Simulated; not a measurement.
# NaGaO2: the cell at several levels of theory

How does the equilibrium cell of NaGaO2 as one 4-atom ordering (R-3m) on the rocksalt lattice depend on the functional? It is relaxed with PBE, r2SCAN and PBEsol. This is a trial cell built on a prototype, not taken from a measured structure, and it needn't be the compound's ground state.

Code: an electronic-structure code. PAW datasets, plane waves, zero pressure. Values at 0 K without nuclear motion; spin polarisation is off, and the phase may be a hypothetical one.

## 1. The structure to begin with

This is the cell as the run starts from it, not yet at rest; its lengths are not the crystal's.

It is trigonal, R-3m (No. 166); a = 2.896 Å, c = 14.187 Å in the conventional setting, 8.59 Å³ an atom. Around Na lie 6 O at 2.05 Å; around Ga lie 6 O at 2.05 Å; around O lie 3 Na at 2.05 Å and 3 Ga at 2.05 Å.

The structure in full:

Space group R-3m:H (No. 166). a = 2.896 Å, b = 2.896 Å, c = 14.187 Å, α = 90.00°, β = 90.00°, γ = 120.00°
```tsv
atom	site	symmetry	x	y	z
Na	3a	-3m	0.0000	0.0000	0.0000
Ga	3b	-3m	0.6667	0.3333	0.8333
O	6c	3m	0.3333	0.6667	0.9167
```

## 2. Relaxation with PBE

input.yaml reads:

```yaml
crystal:
  lattice:
    - [1.4479135645, 0.8359532862, 4.7288658994]
    - [-1.4479135645, 0.8359532862, 4.7288658994]
    - [0.0, -1.6719065724, 4.7288658994]
  atoms:
    - { symbol: Na, position: [1.0, 0.0, 0.0] }
    - { symbol: Ga, position: [0.5, 0.5, 0.5] }
    - { symbol: O, position: [0.25, 0.25, 0.25] }
    - { symbol: O, position: [0.75, 0.75, 0.75] }
kpoints:
  mp_grid: { grid: [10, 10, 10] }
hamiltonian:
  xc: pbe
scf:
  occupations: { method: fermi_dirac, width: 0.02 }
relax:
  f_tol: 0.005
  cell: {}
```

Launch:

```
$ dft run input.yaml --threads 2 --pin off --max-ram 2211MiB --backend cpu --events-out ev --progress --plain --runs-dir out
```

The runs that follow: Relaxing with r2SCAN; PBEsol: cell and atoms.

What does the calculation give? Wanted: for each run, a; c; volume; space group; SCF geometries.

**Answer**, as computed:

```
 level  a (Å)   c (Å)  volume (Å³/atom)  space group  SCF geometries
   PBE  3.023  16.207            10.690         R-3m              13
r2SCAN  2.977  15.946            10.201         R-3m               6
PBEsol  2.985  16.008            10.296         R-3m               8
```

From the start to the first minimum the volume moved by +24.5 %. The volume runs from r2SCAN (least) to PBE (most), a spread of 4.8 %, or 1.6 % in length if all axes shared it alike. The meshes differ: PBE 10×10×10, r2SCAN 8×8×8, PBEsol 8×8×8.

Wall times with 4 atoms in the input: PBEsol relaxation, 25 s; r2SCAN relaxation, 33 s; PBE relaxation, 52 s. They ran on 2 threads of Arm Neoverse N1. The times give a sense of scale, and aren't a controlled comparison. The hosts were shared, and the program was a development build.
